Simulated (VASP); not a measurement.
# PbS: convergence, self-consistent run

PbS, molecule in box, 2 atoms in the cell. RevPBE; PAW potentials S, Pb_d (PBE set). VASP 6.6.1. The cell is changed on purpose: last atom moved by 0.04 Å along z.

Wanted: energy within 10 meV/atom.

What the run is for: energy.

POSCAR:
```
PbS
1.0
    9.0000000000      0.0000000000      0.0000000000
    0.0000000000      9.0000000000      0.0000000000
    0.0000000000      0.0000000000     12.0000000000
S Pb
1 1
Direct
    0.5014444400      0.5023333300      0.4075473800
    0.5014444400      0.5023333300      0.6014526200
```

The series start from Plane-wave cutoff (eV): 340; Precision mode (PREC): Accurate; Electronic threshold (eV): 1e-6; Bands in all (NBANDS): 20; Aspherical gradient terms in the spheres (LASPH): yes; Projection operators (LREAL): Auto, ROPT -0.00025; Electronic algorithm: ALGO=Normal; Placing of the Fermi level (EFERMI): EFERMI=MIDGAP; Use of symmetry (ISYM): defaults; Density mixing: defaults. Each series keeps the choices made before it, and each single choice may use up half of a tolerance.

## Plane-wave cutoff (eV)

| Plane-wave cutoff (eV) | Energy less reference (meV/atom) | SCF iterations |
|---|---|---|
| 260 | 4 | 27 |
| 300 | 2 | 28 |
| 340 | 2 | 27 |
| 390 | 1 | 28 |
| 470 | 0 | 28 |
| 590 (reference) | 0 | 28 |

## Precision mode (PREC)

| Precision mode (PREC) | Energy less reference (meV/atom) | SCF iterations |
|---|---|---|
| SingleN | -7 | 26 |
| Normal | -1 | 28 |
| Accurate (reference) | 0 | 27 |

## Electronic threshold (eV)

| Electronic threshold (eV) | Energy less reference (meV/atom) | SCF iterations | Time (s) |
|---|---|---|---|
| 0.001 | 1 | 18 | 8.2 |
| 0.0001 | 0 | 22 | 9.8 |
| 1e-5 | 0 | 25 | 10 |
| 1e-6 | 0 | 28 | 12 |
| 1e-7 | 0 | 30 | 12 |
| 1e-8 (reference) | 0 | 32 | 12 |

## Bands in all (NBANDS)

| Bands in all (NBANDS) | Energy less reference (meV/atom) | SCF iterations | Time (s) |
|---|---|---|---|
| 11 | -1 | 18 | 7.1 |
| 12 | 0 | 17 | 7.1 |
| 14 | 0 | 17 | 7.1 |
| 16 | -1 | 19 | 7.4 |
| 20 | -1 | 18 | 8.2 |
| 30 (reference) | 0 | 17 | 7.9 |

## Aspherical gradient terms in the spheres (LASPH)

| Aspherical gradient terms in the spheres (LASPH) | Energy less reference (meV/atom) | SCF iterations | Time (s) |
|---|---|---|---|
| yes | 0 | 18 | 7.1 |
| no | 2 | 18 | 6.1 |

## Projection operators (LREAL)

| Projection operators (LREAL) | Energy less reference (meV/atom) | SCF iterations | Time (s) |
|---|---|---|---|
| Auto, ROPT -0.005 | -1 | 15 | 6.3 |
| Auto, ROPT -0.002 | -2 | 18 | 7.8 |
| Auto, ROPT -0.001 | -1 | 17 | 6.9 |
| Auto, ROPT -0.0005 | 3 | 15 | 5.7 |
| Auto, ROPT -0.00025 | 0 | 18 | 7.1 |
| Auto, ROPT -0.0001 | 0 | 17 | 6.2 |
| False (reference) | 0 | 18 | 6.5 |

## Electronic algorithm

| Electronic algorithm | Energy less reference (meV/atom) | SCF iterations | Time (s) |
|---|---|---|---|
| ALGO=Normal | 0 | 15 | 6.3 |
| ALGO=Fast | -2 | 18 | 5.8 |
| ALGO=VeryFast | -4 | 22 | 6.0 |
| ALGO=All ISEARCH=1 | -3 | 17 | 6.9 |
| ALGO=All ISEARCH=0 | -3 | 17 | 7.7 |
| ALGO=Damped TIME=0.4 | -3 | 21 | 6.9 |
| ALGO=Damped TIME=0.1 | -3 | 33 | 10 |

## Placing of the Fermi level (EFERMI)

| Placing of the Fermi level (EFERMI) | Energy less reference (meV/atom) | SCF iterations | Time (s) |
|---|---|---|---|
| EFERMI=MIDGAP | 0 | 15 | 6.3 |
| EFERMI=LEGACY | 0 | 15 | 5.9 |

## Use of symmetry (ISYM)

| Use of symmetry (ISYM) | Energy less reference (meV/atom) | SCF iterations | Time (s) |
|---|---|---|---|
| defaults | 0 | 15 | 6.3 |
| ISYM=1 | 0 | 15 | 6.6 |
| ISYM=0 | 0 | 15 | 6.8 |
| ISYM=-1 | 0 | 15 | 6.5 |

## Density mixing

| Density mixing | Energy less reference (meV/atom) | SCF iterations | Time (s) |
|---|---|---|---|
| defaults | 0 | 15 | 6.3 |
| AMIN=0.01 | -2 | 18 | 8.1 |
| AMIX=0.2 AMIN=0.01 | -2 | 20 | 8.6 |
| BMIX=3.0 AMIN=0.01 | -1 | 27 | 11 |
| AMIX=0.1 BMIX=0.0001 | -4 | 17 | 7.4 |
| AMIX=0.2 | -4 | 15 | 6.3 |
| BMIX=0.0001 | -4 | 14 | 6.1 |
| MIXPRE=0 | 0 | 15 | 6.0 |

## Question

The rows run from the loosest to the tightest (no order: aspherical gradient terms in the spheres, electronic algorithm, placing of the Fermi level, use of symmetry, density mixing). For each series: choose the loosest value from which every tighter one stays within half of the tolerance; where there is no order, keep the first row unless others stay within half of the tolerance and take at least 30 % less time, and then take the fastest.

## Answer

- Plane-wave cutoff (eV): 260
- Precision mode (PREC): Normal
- Electronic threshold (eV): 0.001
- Bands in all (NBANDS): 11
- Aspherical gradient terms in the spheres (LASPH): yes
- Projection operators (LREAL): Auto, ROPT -0.005
- Electronic algorithm: ALGO=Normal
- Placing of the Fermi level (EFERMI): EFERMI=MIDGAP
- Use of symmetry (ISYM): defaults
- Density mixing: defaults

## All choices together

| Input | Energy less reference (meV/atom) |
|---|---|
| the program's defaults (naive) | 12 |
| chosen settings | 2 |
| reference settings throughout | 0 |

The tolerance is met.

## The input

INCAR:
```
SYSTEM = PbS
GGA      = RE             ! functional
ISMEAR   = 0              ! smearing method
SIGMA    = 0.03           ! smearing width, eV
LWAVE    = .FALSE.        ! write WAVECAR
LCHARG   = .FALSE.        ! write CHGCAR
ISIF     = 0              ! what is computed and relaxed
PREC     = Normal         ! precision mode
LASPH    = .TRUE.         ! aspherical terms in the spheres
LREAL    = Auto         
ALGO     = Normal         ! electronic algorithm
EDIFF    = 0.001          ! SCF threshold, eV
NELM     = 120            ! most SCF steps
GGA_COMPAT= .FALSE.      
ENCUT    = 260            ! plane-wave cutoff, eV
EFERMI   = MIDGAP       
NELMDL   = -8           
NBANDS   = 11             ! bands
ROPT     = -0.005 -0.005 
```

KPOINTS:
```
k-points
0
Gamma
  1 1 1
```

Commands:
```
cat potpaw_PBE.64/S/POTCAR potpaw_PBE.64/Pb_d/POTCAR > POTCAR
mpirun -np 1 vasp_gam > vasp.out
```

The chosen input took VASP 6.6.1 6.3 s on 1 core (Intel Xeon Platinum 8488C (Sapphire Rapids)), a shared host.

## An input that fails: too few bands

VASP's message: The number of bands is not sufficient to hold all electrons. I am sorry, but this calculation does not make sense. If you want to calculate only selected states, you need to set either EFERMI or EREF. EREF specifies around which energy states are supposed to be calculated. I found NBANDS = 9, NELECT = ….

Changes against the starting input:
```
- NELM = 120
- NBANDS = 20
+ NELM = 80
+ NBANDS = 9
```
